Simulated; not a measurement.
# Ga2SSe bilayer (AB) in a perpendicular field

Aim: how the Ga2SSe bilayer (AB) screens a field along its normal, and what the field does to its bands. A positive field points along +c.

Program: an electronic-structure code. Level of theory: plane-wave DFT, r2SCAN-D4, built-in PAW, in the first sound run; inputs show where later runs differ. Results are calculated unless marked as measured.

Report form: the programs' logs are mostly left out.

### Step 1. The structure

The cell holds 8 atoms: 2 Se, 4 Ga and 2 S. Its edges and angles: a = 3.705 Å, b = 3.705 Å, c = 55.009 Å, α = 90.0°, β = 90.0°, γ = 120.0°. Regions: layer 1: Ga2SSe, 4 atoms (1 Se, 2 Ga and 1 S); layer 2: Ga2SSe, 4 atoms (1 Se, 2 Ga and 1 S). Vacuum lies along c.

### Step 2. Relaxing the slab

The starting cell is a guess, so the in-plane lattice and the atoms are relaxed first, with the slab cut off from its images along the normal.

Contents of input.yaml:

```yaml
crystal:
  lattice:
    - [3.705, 0.0, 0.0]
    - [-1.8525, 3.208624121, 0.0]
    - [0.0, 0.0, 55.009350595]
  atoms:
    - { symbol: Se, position: [0.3333333333, 0.6666666667, 0.3908426434] }
    - { symbol: Ga, position: [0.0, 0.0, 0.4125570936] }
    - { symbol: Ga, position: [0.0, 0.0, 0.4569131889] }
    - { symbol: S, position: [0.3333333333, 0.6666666667, 0.4722774404] }
    - { symbol: Se, position: [0.6666666667, 0.3333333333, 0.5277225596] }
    - { symbol: Ga, position: [0.3333333333, 0.6666666667, 0.5494370098] }
    - { symbol: Ga, position: [0.3333333333, 0.6666666667, 0.5937931051] }
    - { symbol: S, position: [0.6666666667, 0.3333333333, 0.6091573566] }
  periodic: [true, true, false]
kpoints:
  mp_grid: { grid: [12, 12, 1] }
hamiltonian:
  xc: r2scan
  dispersion: d4
scf:
  occupations: { method: fermi_dirac, width: 0.05 }
  convergence: { dr2_threshold: 1.0e-09 }
relax:
  f_tol: 0.004
  max_steps: 90
  cell: {}
output:
  write_potential: true
  write_density: true
  volumetric_format: npy
```

Command:

```console
$ dft run input.yaml --threads 4 --pin off --max-ram 12288MiB --backend cpu --events-out ev --progress --plain --runs-dir out
```

Run time: 2.6 min. Hardware: 4 threads of AMD EPYC 9R14 (Zen 4), shared host; peak memory 2.9 GiB.

Relaxation path:

| step | energy less that of the first step (eV) | largest force component (eV/Å) | volume (Å³) |
| --- | --- | --- | --- |
| 1 | 0.0000 | 1.2456 | 653.95 |
| 2 | -0.2256 | 0.1542 | 641.06 |
| 3 | -0.2351 | 0.1134 | 642.01 |
| 4 | -0.2385 | 0.0289 | 640.47 |
| 5 | -0.2388 | 0.0110 | 640.77 |
| 6 | -0.2388 | 0.0015 | 640.89 |
| 7* | -0.2380 | 0.0014 | 640.89 |

Relaxation steps marked * repeat the geometry before them on a plane-wave basis chosen anew for their cell, so energy and pressure can jump there.

Forces are held to the 6 operations that the run works with; a distortion that breaks them can't arise in this run.

| cell as run | before | after | change |
| --- | --- | --- | --- |
| a (Å) | 3.705 | 3.668 | -1.0 % |
| b (Å) | 3.705 | 3.668 | -1.0 % |

The atoms that moved most (Å, along periodic axes as changes of fractional coordinates times the final cell, across vacuum about the mean position):

| atom | dx | dy | dz | length |
| --- | --- | --- | --- | --- |
| S8 | 0.000 | 0.000 | 0.332 | 0.332 |
| Ga3 | 0.000 | 0.000 | -0.245 | 0.245 |
| Se1 | 0.000 | 0.000 | -0.240 | 0.240 |
| Ga2 | 0.000 | 0.000 | -0.239 | 0.239 |
| Se5 | 0.000 | 0.000 | 0.154 | 0.154 |
| Ga6 | 0.000 | 0.000 | 0.154 | 0.154 |
| Ga7 | 0.000 | 0.000 | 0.147 | 0.147 |
| S4 | 0.000 | 0.000 | -0.063 | 0.063 |

Final coordinates:

```cif
data_structure
_symmetry_space_group_name_H-M 'P 1'
_symmetry_Int_Tables_number 1
_cell_length_a 3.6678
_cell_length_b 3.6678
_cell_length_c 55.0094
_cell_angle_alpha 90.000
_cell_angle_beta 90.000
_cell_angle_gamma 120.000
_cell_volume 640.89
loop_
_atom_site_label
_atom_site_type_symbol
_atom_site_fract_x
_atom_site_fract_y
_atom_site_fract_z
_atom_site_occupancy
Se1 Se 0.33333 0.66667 0.38648 1
Ga2 Ga 0.00000 0.00000 0.40822 1
Ga3 Ga 0.00000 0.00000 0.45246 1
S4 S 0.33333 0.66667 0.47113 1
Se5 Se 0.66667 0.33333 0.53053 1
Ga6 Ga 0.33333 0.66667 0.55223 1
Ga7 Ga 0.33333 0.66667 0.59647 1
S8 S 0.66667 0.33333 0.61519 1
```

This step gave:

```yaml
gap_on_the_k_mesh: 2.144 eV
```

The lattice constant a goes from 3.705 to 3.668 Å.

### Step 3. Atoms held, field 0

A sawtooth potential applies the field, turning back in the middle of the vacuum. With the dipole correction the typed value is the field outside the slab. The induced dipole is small, so the SCF threshold is tight.

The cell differs from the one that the last finished run ended in (c 55.009 → 30.581 Å).

Contents of input.yaml:

```yaml
crystal:
  lattice:
    - [3.6678100195, 0.0, 0.0]
    - [-1.8339050098, 3.1764166532, 0.0]
    - [0.0, 0.0, 30.5811957735]
  atoms:
    - { symbol: Se, position: [0.3333333333, 0.6666666667, 0.2942984985] }
    - { symbol: Ga, position: [0.0, 0.0, 0.3333971736] }
    - { symbol: Ga, position: [0.0, 0.0, 0.4129753303] }
    - { symbol: S, position: [0.3333333333, 0.6666666667, 0.4465588642] }
    - { symbol: Se, position: [0.6666666667, 0.3333333333, 0.5534041921] }
    - { symbol: Ga, position: [0.3333333333, 0.6666666667, 0.5924422382] }
    - { symbol: Ga, position: [0.3333333333, 0.6666666667, 0.6720301576] }
    - { symbol: S, position: [0.6666666667, 0.3333333333, 0.7057015015] }
kpoints:
  mp_grid: { grid: [18, 18, 1] }
  band_path:
    path: [[0, 0, 0], [0.5, 0, 0], [0.33333333, 0.33333333, 0], [0, 0, 0]]
    npoints: 16
hamiltonian:
  xc: r2scan
  dispersion: d4
scf:
  occupations: { method: fermi_dirac, width: 0.02585 }
  convergence: { dr2_threshold: 1.0e-10 }
efield:
  axis: 3
  dipole_correction: true
  ramp_position: 0.97
  ramp_width: 0.06
  amplitude: 0
output:
  dos: { projected: true, e_range: [-6, 5] }
  bader: true
  write_potential: true
  write_density: true
  volumetric_format: npy
  elf: true
```

It took 53 s on 4 threads; peak memory 2 GiB; 3.5 min of CPU time.

Numbers from this step:

| Property | Result |
| --- | --- |
| gap on the k-mesh | 2.143 eV |
| dipole along the normal | -0.02661 e·Å |
| gap along the path | 2.144 eV |
| smallest direct gap along the path | 2.299 eV |
| step between the vacuum levels | 0.4133 eV |
| ionisation energy, upper face | 6.123 eV |
| electron affinity, upper face | 3.979 eV |
| ionisation energy, lower face | 5.710 eV |
| gap, the smaller of path and mesh | 2.143 eV |

Running mean over a fixed 2.6 Å (it still follows the layers) of the planar mean; the ramp of the sawtooth is left out. Table of electron's electrostatic potential energy less the Fermi level by z:

| z (Å) | electron's electrostatic potential energy less the Fermi level (eV) |
| --- | --- |
| 4 | 4.62 |
| 5 | 4.62 |
| 6 | 4.59 |
| 7 | 3.89 |
| 8 | 0.699 |
| 9 | -3.53 |
| 10 | -4.43 |
| 11 | -2.56 |
| 12 | -3.11 |
| 13 | -5.52 |
| 14 | -3.01 |
| 15 | 1.11 |
| 16 | 0.396 |
| 17 | -3.61 |
| 18 | -4.10 |
| 19 | -2.29 |
| 20 | -3.08 |
| 21 | -5.32 |
| 22 | -2.44 |
| 23 | 2.55 |
| 24 | 4.88 |
| 25 | 5.03 |
| 26 | 5.03 |
| 27 | 5.03 |

The density of states has structure finer than the step of the table below, so its rows give means over 0.25 eV, whole bins alone (the curve runs from -6 to 3.04 eV). Peaks (eV: height): -4.760: 9.20, -3.990: 10.1, -3.790: 8.71, -3.350: 10.0, -3.080: 11.9, -2.770: 10.1, -1.640: 8.60.

Table of density of states by energy, zero at the Fermi level of the run, which the smearing sets inside the gap; means over each step:

| energy (eV) | density of states (states/eV a cell) |
| --- | --- |
| -5.75 | 1.18 |
| -5.50 | 1.66 |
| -5.25 | 2.88 |
| -5.00 | 5.80 |
| -4.75 | 6.42 |
| -4.50 | 4.05 |
| -4.25 | 4.49 |
| -4.00 | 7.27 |
| -3.75 | 6.31 |
| -3.50 | 6.25 |
| -3.25 | 7.85 |
| -3.00 | 7.33 |
| -2.75 | 5.30 |
| -2.50 | 4.28 |
| -2.25 | 3.17 |
| -2.00 | 2.96 |
| -1.75 | 3.59 |
| -1.50 | 1.40 |
| -1.25 | 1.17 |
| -1.00 | 0.696 |
| -0.75 | 0 |
| -0.50 | 0 |
| -0.25 | 0 |
| 0.00 | 0 |
| 0.25 | 0 |
| 0.50 | 0 |
| 0.75 | 0 |
| 1.00 | 0.164 |
| 1.25 | 1.10 |
| 1.50 | 3.57 |
| 1.75 | 5.32 |
| 2.00 | 5.09 |
| 2.25 | 5.13 |
| 2.50 | 5.67 |
| 2.75 | 4.20 |

Projected DOS per atom over height of the atomic layer and energy from the Fermi level. Layers: Se Ga Ga S Se Ga Ga S from below.

Ten even steps from '0' (0.00 states/eV) to '9' (1.87 states/eV), each cell a mean:
```
01002321
24422342
23422342
23421232
00100000
00000000
00000000
00000000
00000000
00000000
00001001
21023102
31013111
42115222
62149216
92177218
61164129
41283126
31144225
53373224
10120012
00010000
```
Columns: height of the atomic layer (Å) from 9 to 21.6 (not evenly spaced); rows upwards: energy from the Fermi level (eV) from -5.96 to 3.04.

Electronic bands along the path, in eV, zero at the Fermi level of the run, which the smearing sets inside the gap:

| point | band 45 | band 46 | band 47 | band 48 | band 49 | band 50 | band 51 | band 52 |
| --- | --- | --- | --- | --- | --- | --- | --- | --- |
| Γ | -1.76 | -1.59 | -1.59 | -1.12 | 1.18 | 1.59 | 2.40 | 2.63 |
| halfway | -2.58 | -2.40 | -1.72 | -1.41 | 1.75 | 2.01 | 2.27 | 2.47 |
| M | -3.19 | -3.01 | -2.82 | -2.63 | 1.05 | 1.37 | 1.44 | 1.75 |
| halfway | -3.29 | -3.05 | -2.79 | -2.66 | 1.63 | 1.84 | 2.17 | 2.48 |
| K | -3.16 | -3.09 | -2.93 | -2.82 | 1.40 | 1.55 | 2.59 | 2.78 |
| halfway | -3.30 | -3.14 | -1.75 | -1.52 | 2.38 | 2.59 | 2.72 | 2.96 |
| Γ | -1.76 | -1.59 | -1.59 | -1.12 | 1.18 | 1.59 | 2.40 | 2.63 |

Electrostatic potential energy in the ca plane at fractional y = 0.667, with atoms of Se and S and Ga within 0.2 Å of it. With pseudopotentials it is smooth inside the atoms' cores, unlike the true potential.

Ten even steps from '0' (-22 eV) to '9' (6 eV), each cell a mean:
```
99999999999887678887667889999998767888999888
99999999999886667887667889999997667889999988
99999999998887778888767889999998777888899888
99999999986567788998877668999998877666888765
99999999842125889999874113799999874112677311
99999999623422799999860000599999861000375100
99999999525532799999850000389999850000264000
99999999623423789999860000599999862000375100
99999999852126889999875224899999875213687421
99999999987677788888877778999998877767888776
```
Columns run along c (16.0 Å, from fractional 0.17 to 0.69 of the cell; values clipped at the 3rd and 97th percentile), rows up along a (3.7 Å). Atoms in or near the plane, at fractional coordinates: Se at (0.29, 0.33), S at (0.45, 0.33), Ga at (0.59, 0.33), Ga at (0.67, 0.33).

Valence density in the ca plane at fractional y = 0.667, with atoms of Se and S and Ga within 0.2 Å of it. It is the smooth field of the valence electrons, not physical close to the nuclei.

Ten steps, logarithmic in the rise over the least value, from '0' (0 e/Å³) to '9' (27 e/Å³), each cell a mean:
```
00000000000000000000011110000011100000001111
00000000000000000000001111000111100000001111
00000000000000000000111110000011110000001111
00000000000000000001221110000011221100000111
00000000000000000013443110000012333210000011
00000000000000000125885210000012323310000012
00000000000000000126996210000013313320000012
00000000000000000125774210000012333210000012
00000000000000000012332110000012232210000011
00000000000000000001111110000011111100000111
```
Columns run along c (16.0 Å, from fractional 0.05 to 0.58 of the cell), rows up along a (3.7 Å). Atoms in or near the plane, at fractional coordinates: Se at (0.29, 0.33), S at (0.45, 0.33).

ELF in the ca plane at fractional y = 0.667, with atoms of Se and S and Ga within 0.2 Å of it. It is the smooth field of the valence electrons, not physical close to the nuclei.

Ten even steps from '0' (0.00) to '9' (0.91), each cell a mean:
```
00000000000000000012343223454222332100157777
00000000000000000000122223564322110000267777
00000000000000000123444323454223443210146777
00000000000000024677777532222236788740024566
00000000000000247898878752101258889983001333
00000000000001368998447752000378637996000122
00000000000001368997226752000378405997100012
00000000000001358998557752000368747996000122
00000000000000146888888752111258989972002343
00000000000000013567777532232235777630025666
```
Columns run along c (16.0 Å, from fractional 0.05 to 0.58 of the cell), rows up along a (3.7 Å). Atoms in or near the plane, at fractional coordinates: Se at (0.29, 0.33), S at (0.45, 0.33).

The gap is 2.14 eV, with the valence edge 6.12 eV and the conduction edge 3.98 eV under the upper vacuum level.

### Step 4. Atoms held, field 0.03 V/Å

input.yaml, as its differences from that of step 3:

```diff
@@ -30,6 +30,4 @@
   ramp_width: 0.06
-  amplitude: 0
+  amplitude: 0.03
 output:
-  dos: { projected: true, e_range: [-6, 5] }
-  bader: true
   write_potential: true
@@ -37,2 +35 @@
   volumetric_format: npy
-  elf: true
```

Wall time 37 s (4 threads); peak memory 2 GiB; 2.4 min of CPU time.

The dipole is -0.00189 e·Å, 0.0247 e·Å from its value without field, and the gap 2.122 eV.

### Step 5. Single point, field -0.03 V/Å

input.yaml, as its differences from that of step 4:

```diff
@@ -30,3 +30,3 @@
   ramp_width: 0.06
-  amplitude: 0.03
+  amplitude: -0.03
 output:
```

Run time: 36 s. Hardware: 4 threads; peak memory 2 GiB.

The dipole is -0.0513 e·Å, -0.0247 e·Å from its value without field, and the gap 2.162 eV.

### Step 6. Atoms held, field 0.15 V/Å

input.yaml, as its differences from that of step 5:

```diff
@@ -28,5 +28,5 @@
   dipole_correction: true
-  ramp_position: 0.97
-  ramp_width: 0.06
-  amplitude: -0.03
+  ramp_position: 0.9591
+  ramp_width: 0.0768
+  amplitude: 0.15
 output:
```

Run time: 40 s. Hardware: 4 threads; peak memory 2 GiB; 2.6 min of CPU time.

The dipole is 0.0971 e·Å, 0.124 e·Å from its value without field, and the gap 2.012 eV.

### Step 7. Single point, field 0.25 V/Å

input.yaml, as its differences from that of step 6:

```diff
@@ -30,3 +30,3 @@
   ramp_width: 0.0768
-  amplitude: 0.15
+  amplitude: 0.25
 output:
```

The job ended after 37 s (4 threads; peak memory 2 GiB).

The dipole is 0.180 e·Å, 0.206 e·Å from its value without field, and the gap 1.902 eV.

### Step 8. Atoms held, field -0.25 V/Å

input.yaml, as its differences from that of step 7:

```diff
@@ -30,4 +30,6 @@
   ramp_width: 0.0768
-  amplitude: 0.25
+  amplitude: -0.25
 output:
+  dos: { projected: true, e_range: [-6, 5] }
+  bader: true
   write_potential: true
@@ -35 +37,2 @@
   volumetric_format: npy
+  elf: true
```

Run time: 58 s. Hardware: 4 threads; peak memory 2 GiB; 3.8 min of CPU time.

The dipole is -0.233 e·Å, -0.206 e·Å from its value without field, and the gap 2.148 eV.

### Step 9. Response, atoms held

This step: plane-wave DFT, r2SCAN-D4, built-in PAW; response to a field along the normal, atoms held.

The dipoles give the slope, and the difference of two potentials shows where the field is screened.

Numbers from this step:

```yaml
equivalent_conductor_thickness_p_eps_0ae: 12.79 Å
distance_between_the_outer_atoms: 12.58 Å
```

Dipole of the cell against applied field:

| applied field (V/Å) | dipole of the cell (e·Å) |
| --- | --- |
| -0.250 | -0.233 |
| -0.030 | -0.0513 |
| 0.000 | -0.0266 |
| 0.030 | -0.00189 |
| 0.150 | 0.0971 |
| 0.250 | 0.180 |

Local field over the applied field, running mean. From the potentials at -0.03 and 0.03 V/Å; running mean over 2.5 Å. Table of local field over applied field by z:

| z (Å) | local field over applied field |
| --- | --- |
| 5 | 0.996 |
| 6 | 0.966 |
| 7 | 0.798 |
| 8 | 0.459 |
| 9 | 0.149 |
| 10 | 0.0806 |
| 11 | 0.117 |
| 12 | 0.111 |
| 13 | 0.112 |
| 14 | 0.246 |
| 15 | 0.407 |
| 16 | 0.339 |
| 17 | 0.127 |
| 18 | 0.0786 |
| 19 | 0.121 |
| 20 | 0.108 |
| 21 | 0.120 |
| 22 | 0.305 |
| 23 | 0.653 |
| 24 | 0.917 |
| 25 | 0.990 |
| 26 | 0.999 |

Electrons, planar mean, per unit field. Induced electron density against z:

| z (Å) | induced electron density (e/Å³ per V/Å) |
| --- | --- |
| 4.5 | 4.7e-6 |
| 5.0 | 1.5e-5 |
| 5.5 | 4.9e-5 |
| 6.0 | 1.5e-4 |
| 6.5 | 4.5e-4 |
| 7.0 | 0.00120 |
| 7.5 | 0.00257 |
| 8.0 | 0.00355 |
| 8.5 | 0.00188 |
| 9.0 | 8.8e-4 |
| 9.5 | 3.0e-4 |
| 10.0 | -0.00108 |
| 10.5 | -7.7e-4 |
| 11.0 | 8.7e-4 |
| 11.5 | -2.8e-4 |
| 12.0 | -6.5e-4 |
| 12.5 | 0.00144 |
| 13.0 | 2.9e-4 |
| 13.5 | -8.1e-4 |
| 14.0 | -0.00156 |
| 14.5 | -0.00281 |
| 15.0 | -0.00125 |
| 15.5 | 0.00139 |
| 16.0 | 0.00288 |
| 16.5 | 0.00160 |
| 17.0 | 7.6e-4 |
| 17.5 | 4.5e-5 |
| 18.0 | -0.00119 |
| 18.5 | -3.6e-4 |
| 19.0 | 7.5e-4 |
| 19.5 | -5.1e-4 |
| 20.0 | -4.4e-4 |
| 20.5 | 0.00150 |
| 21.0 | 8.3e-5 |
| 21.5 | -9.8e-4 |
| 22.0 | -0.00191 |
| 22.5 | -0.00351 |
| 23.0 | -0.00250 |
| 23.5 | -0.00112 |
| 24.0 | -4.0e-4 |
| 24.5 | -1.3e-4 |
| 25.0 | -4.0e-5 |
| 25.5 | -1.2e-5 |
| 26.0 | -3.6e-6 |

The smaller of the gaps on the path and on the k-mesh, counted as 0 under 0.03 eV. The gap by applied field:

| applied field (V/Å) | gap (eV) |
| --- | --- |
| -0.250 | 2.15 |
| -0.030 | 2.16 |
| 0.000 | 2.14 |
| 0.030 | 2.12 |
| 0.150 | 2.01 |
| 0.250 | 1.90 |

By hand: between -0.03 and 0.03 V/Å the dipole changes by 0.04942 e·Å, a slope of 0.8237 e·Å²/V. A perfect conductor of thickness t has p = ε₀AEt, so t = 180.95 × 0.8237 / 11.650 = 12.79 Å (e/ε₀ = 180.95 V·Å, A in Å²).

The induced dipole is that of a conductor 12.79 Å thick.

### Step 10. Same geometry, cutoff 420 eV, functional LDA

This step: plane-wave DFT, LDA, built-in PAW.

The geometry is kept and the functional is LDA; other changes against the main runs: SCF threshold 1.0e-10 → 1.0e-09 eV, cutoff 500 → 420, k-mesh 18×18×1 → 6×6×1 and no dispersion term, which doesn't act on the electrons.

input.yaml, as its differences from that of step 8:

```diff
@@ -15,12 +15,8 @@
 kpoints:
-  mp_grid: { grid: [18, 18, 1] }
-  band_path:
-    path: [[0, 0, 0], [0.5, 0, 0], [0.33333333, 0.33333333, 0], [0, 0, 0]]
-    npoints: 16
+  mp_grid: { grid: [6, 6, 1] }
 hamiltonian:
-  xc: r2scan
-  dispersion: d4
+  xc: lda
 scf:
   occupations: { method: fermi_dirac, width: 0.02585 }
-  convergence: { dr2_threshold: 1.0e-10 }
+  convergence: { dr2_threshold: 1.0e-09 }
 efield:
@@ -30,6 +26,4 @@
   ramp_width: 0.0768
-  amplitude: -0.25
+  amplitude: 0.1
 output:
-  dos: { projected: true, e_range: [-6, 5] }
-  bader: true
   write_potential: true
@@ -37,2 +31 @@
   volumetric_format: npy
-  elf: true
```

The job ended after 3.5 s (4 threads; peak memory 0.8 GiB).

This step gave:

```
dipole along the normal : 0.05657 e·Å
```

The dipole is 0.0566 e·Å.

### Step 11. Same geometry, cutoff 420 eV, functional LDA (run 2)

The same run in the opposite field.

input.yaml, as its differences from that of step 10:

```diff
@@ -26,3 +26,3 @@
   ramp_width: 0.0768
-  amplitude: 0.1
+  amplitude: -0.1
 output:
```

Run time: 3.4 s. Hardware: 4 threads; peak memory 0.8 GiB.

The dipole is -0.113 e·Å.

### Step 12. Response at this level

This step: plane-wave DFT, LDA, built-in PAW; response to a field along the normal, atoms held.

The two signs of the field give the slope at this level.

Numbers from this step:

- equivalent conductor thickness p/(ε₀AE): 13.13 Å

The induced dipole is that of a conductor 13.13 Å thick.

### Step 13. Same geometry, cutoff 420 eV, functional PBE

This step: plane-wave DFT, PBE, built-in PAW.

The geometry is kept and the functional is PBE; other changes against the main runs: SCF threshold 1.0e-10 → 1.0e-09 eV, cutoff 500 → 420, k-mesh 18×18×1 → 6×6×1 and no dispersion term, which doesn't act on the electrons.

input.yaml, as its differences from that of step 11:

```diff
@@ -17,3 +17,3 @@
 hamiltonian:
-  xc: lda
+  xc: pbe
 scf:
@@ -26,3 +26,3 @@
   ramp_width: 0.0768
-  amplitude: -0.1
+  amplitude: 0.1
 output:
```

It took 3.6 s on 4 threads; peak memory 0.81 GiB.

The dipole is 0.0525 e·Å.

### Step 14. Same geometry, cutoff 420 eV, functional PBE (run 2)

input.yaml, as its differences from that of step 13:

```diff
@@ -26,3 +26,3 @@
   ramp_width: 0.0768
-  amplitude: 0.1
+  amplitude: -0.1
 output:
```

Elapsed: 3.5 s, on 4 threads; peak memory 0.81 GiB.

The dipole is -0.115 e·Å.

### Step 15. Response at this level

This step: plane-wave DFT, PBE, built-in PAW; response to a field along the normal, atoms held.

The induced dipole is that of a conductor 13.03 Å thick.

(Part 1 of 2 ends here.)

[Logs are printed without paths, hosts, clocks, repeated set-up lines and the standing remarks that a program may print on its own settings, such as how far it seeks lower states.]

[Hosts, paths, dates, database ids (printed as entryN), source tags and the programs' standing remarks are cut or masked in the printed files.]

[Maps of the electrostatic potential energy from the program leave out the sawtooth potential of an applied field or a dipole correction, so their vacuum need not be flat; planar profiles and work functions include it.]

[The density of states shown here was stored with 400 of the rows of the run's finer table, so its peaks can read low, often by over a quarter, or be missed, and its means over a window can be off by a tenth or more.]
